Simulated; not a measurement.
## Candidate structures of BiSb

Level of theory: DFT, PBE, all-electron LAPW, scalar-relativistic.

Each cell is taken as listed (from a database or a relaxation; residual pressures are under 0.6 GPa and forces under 0.08 eV/Å), on meshes of about 0.2 Å⁻¹ spacing; energies are extrapolated to zero smearing, with no zero-point or thermal terms. Other structures, the observed one among them, may be missing from this set and lie lower. No run is spin-polarised.

No spin–orbit coupling, which matters for the heavy atoms here.

(1) Order the structures by energy per atom, lowest first, and give the differences.
A.
```cif
data_structure
_symmetry_space_group_name_H-M 'Fm-3m'
_symmetry_Int_Tables_number 225
_cell_length_a 6.3934
_cell_length_b 6.3934
_cell_length_c 6.3934
_cell_angle_alpha 90.000
_cell_angle_beta 90.000
_cell_angle_gamma 90.000
_cell_volume 261.33
loop_
_atom_site_label
_atom_site_type_symbol
_atom_site_symmetry_multiplicity
_atom_site_Wyckoff_symbol
_atom_site_fract_x
_atom_site_fract_y
_atom_site_fract_z
_atom_site_occupancy
Bi1 Bi 4 a 0.00000 0.00000 0.00000 1
Sb1 Sb 4 b 0.50000 0.00000 0.00000 1
```
(rocksalt type, relaxed by us; 10×10×10 mesh on the primitive cell, smearing 0.05 eV, P = 0.1 GPa)
B.
```
Sb Bi
1.0
     0.00000    3.56915    3.56915
     3.56915    0.00000    3.56915
     3.56915    3.56915    0.00000
Sb Bi
1 1
Direct
  0.00000 0.00000 0.00000
  0.25000 0.25000 0.25000
```
(zincblende type, relaxed by us; 10×10×10 mesh on the primitive cell, smearing 0.08 eV, P = 0.1 GPa)
C.
Space group P6_3mc (No. 186). a = 5.360 Å, b = 5.360 Å, c = 6.873 Å, α = 90.00°, β = 90.00°, γ = 120.00°
| atom | site | symmetry | x | y | z |
| --- | --- | --- | --- | --- | --- |
| Sb | 2b | 3m. | 0.3333 | 0.6667 | 0.9705 |
| Bi | 2b | 3m. | 0.3333 | 0.6667 | 0.4055 |
(wurtzite type, relaxed by us; 9×9×5 mesh on the primitive cell, smearing 0.08 eV, P = 0.0 GPa)

## Answers

(1) A (0 meV/atom), C (61 meV/atom), B (187 meV/atom).

Timing: 3 timed runs behind this (inputs of 2 to 4 atoms) needed 25 s to 4.7 min of wall time each, on one thread (processor not recorded). The program was a development build.
